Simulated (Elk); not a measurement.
# Band table of Pt (fcc type)

```
CELL_PARAMETERS angstrom
0.00000 1.98573 1.98573
1.98573 0.00000 1.98573
1.98573 1.98573 0.00000
ATOMIC_POSITIONS crystal
Pt 0.00000 0.00000 0.00000
```

The cell is held at a set volume and isn't relaxed, so it needn't be at zero pressure.

Level of theory: DFT with PBE, with spin–orbit coupling, in Elk 11.2.3 (with local patches); a Γ-centred 17×17×17 k mesh, Fermi–Dirac smearing of 0.082 eV, R·Kmax = 7.5, lmax = 8, sphere radii Pt 2.45 bohr, no spin polarisation. all-electron APW+lo with Dirac cores.

This run: fcc.

Elk adds spin–orbit coupling in a second variation, which leaves splittings of heavy p states low (gaps of thallium halides came out 0.2 eV above those of Dirac's equation). Elk's basis wasn't converged run by run.

Path points, in fractions of the reciprocal vectors: Γ (0.000, 0.000, 0.000), X (0.500, 0.000, 0.500), U (0.625, 0.250, 0.625), K (0.375, 0.375, 0.750), L (0.500, 0.500, 0.500), W (0.500, 0.250, 0.750). The distance column jumps between branches of the path. Levels in eV from the Fermi level; bands 21 to 34, counted from the lowest band of the run. The gap is zero.

```
# k(1/Å) point b21 b22 b23 b24 b25 b26 b27 b28 b29 b30 b31 b32 b33 b34
0.000 Γ -9.90 -9.90 -4.13 -4.13 -4.12 -4.12 -3.14 -3.14 -1.44 -1.44 -1.44 -1.44 14.62 14.62
0.226 - -9.63 -9.63 -4.20 -4.20 -4.02 -4.02 -3.09 -3.09 -1.60 -1.60 -1.38 -1.38 15.02 15.02
0.452 - -8.87 -8.87 -4.50 -4.50 -3.74 -3.74 -2.81 -2.81 -1.97 -1.97 -1.20 -1.20 16.15 16.15
0.678 - -7.76 -7.76 -4.99 -4.99 -3.47 -3.47 -2.23 -2.23 -2.11 -2.11 -0.89 -0.89 17.09 17.09
0.904 - -6.79 -6.79 -5.53 -5.53 -3.11 -3.11 -1.61 -1.61 -1.49 -1.49 -0.48 -0.48 14.74 14.74
1.130 - -6.56 -6.56 -5.99 -5.99 -1.83 -1.83 -0.80 -0.80 -0.70 -0.70 0.07 0.07 12.32 12.32
1.356 - -6.72 -6.72 -6.28 -6.28 -0.39 -0.39 -0.38 -0.38 0.67 0.67 0.71 0.71 9.89 9.89
1.582 X -6.83 -6.83 -6.39 -6.39 -0.25 -0.25 0.05 0.05 1.00 1.00 1.77 1.77 8.45 8.45
1.769 - -6.70 -6.70 -6.28 -6.28 -0.74 -0.73 -0.32 -0.32 0.62 0.62 2.88 2.88 8.06 8.06
1.955 - -6.41 -6.41 -5.90 -5.90 -1.83 -1.83 -0.77 -0.77 0.30 0.30 4.57 4.57 7.00 7.00
2.141 U -6.07 -6.07 -5.32 -5.32 -2.82 -2.82 -1.33 -1.33 -0.10 -0.10 5.50 5.50 6.55 6.55
3.110 K -6.07 -6.07 -5.32 -5.32 -2.82 -2.82 -1.33 -1.33 -0.10 -0.10 5.50 5.50 6.55 6.55
3.320 - -5.66 -5.66 -4.73 -4.73 -3.66 -3.66 -1.92 -1.92 -0.60 -0.60 4.03 4.03 8.70 8.70
3.530 - -5.44 -5.44 -4.56 -4.56 -4.11 -4.11 -2.34 -2.34 -1.15 -1.15 2.68 2.68 9.63 9.63
3.740 - -5.89 -5.89 -4.66 -4.66 -4.07 -4.07 -2.53 -2.53 -1.72 -1.72 1.36 1.36 10.94 10.94
3.949 - -6.90 -6.90 -4.67 -4.67 -3.86 -3.86 -2.45 -2.45 -2.18 -2.18 0.12 0.12 12.89 12.89
4.159 - -8.04 -8.04 -4.51 -4.51 -3.80 -3.80 -2.61 -2.61 -2.10 -2.10 -0.82 -0.82 14.81 14.81
4.369 - -9.02 -9.02 -4.28 -4.28 -3.91 -3.91 -2.91 -2.91 -1.80 -1.80 -1.29 -1.29 15.84 15.84
4.579 - -9.67 -9.67 -4.16 -4.16 -4.06 -4.06 -3.10 -3.10 -1.54 -1.54 -1.42 -1.42 14.96 14.96
4.788 Γ -9.90 -9.90 -4.13 -4.13 -4.12 -4.12 -3.14 -3.14 -1.44 -1.44 -1.44 -1.44 14.62 14.62
5.017 - -9.63 -9.63 -4.15 -4.15 -4.07 -4.07 -3.10 -3.10 -1.53 -1.53 -1.44 -1.44 15.02 15.02
5.245 - -8.88 -8.88 -4.23 -4.23 -3.96 -3.96 -2.89 -2.89 -1.72 -1.72 -1.36 -1.36 15.63 15.63
5.473 - -7.90 -7.90 -4.14 -4.14 -3.96 -3.96 -2.78 -2.78 -1.59 -1.59 -1.02 -1.02 13.00 13.00
5.702 - -7.25 -7.25 -4.07 -4.07 -3.28 -3.28 -2.95 -2.95 -1.00 -1.00 -0.44 -0.44 9.98 9.98
5.930 - -7.08 -7.08 -4.21 -4.21 -3.19 -3.19 -1.59 -1.59 -0.43 -0.43 0.10 0.10 7.06 7.06
6.158 L -7.08 -7.08 -4.26 -4.26 -3.27 -3.27 -0.37 -0.37 -0.32 -0.32 0.32 0.32 5.55 5.55
6.345 - -6.92 -6.92 -4.27 -4.27 -3.26 -3.26 -1.45 -1.45 -0.05 -0.05 1.27 1.27 5.50 5.50
6.531 - -6.48 -6.48 -4.41 -4.41 -3.16 -3.16 -2.37 -2.37 -0.11 -0.11 2.75 2.75 5.37 5.37
6.718 - -5.87 -5.87 -4.74 -4.74 -3.45 -3.45 -2.42 -2.42 -0.20 -0.20 4.31 4.31 5.27 5.27
6.904 - -5.29 -5.29 -5.05 -5.05 -3.97 -3.97 -1.95 -1.95 -0.14 -0.14 5.37 5.37 5.91 5.91
7.091 - -5.41 -5.41 -4.73 -4.73 -4.26 -4.26 -1.80 -1.80 0.22 0.22 5.93 5.93 7.30 7.30
7.277 W -5.50 -5.50 -4.62 -4.62 -4.29 -4.29 -1.86 -1.86 0.43 0.43 6.77 6.77 7.57 7.57
7.475 - -5.77 -5.77 -5.30 -5.30 -3.38 -3.38 -1.50 -1.50 0.46 0.46 6.29 6.29 7.03 7.03
7.673 - -6.27 -6.27 -5.90 -5.90 -2.15 -2.15 -0.84 -0.84 0.51 0.51 4.63 4.63 7.44 7.44
7.870 - -6.67 -6.67 -6.27 -6.27 -0.85 -0.85 -0.32 -0.32 0.65 0.65 2.95 2.95 8.08 8.08
8.068 X -6.83 -6.83 -6.39 -6.39 -0.25 -0.25 0.05 0.05 1.00 1.00 1.77 1.77 8.45 8.45
```

Time and hardware: the Elk run behind this needed 4.4 min (wall time) on one thread of Intel Xeon 6975P-C (Granite Rapids). Command: `OMP_NUM_THREADS=1 elk`. The host was shared with other jobs.
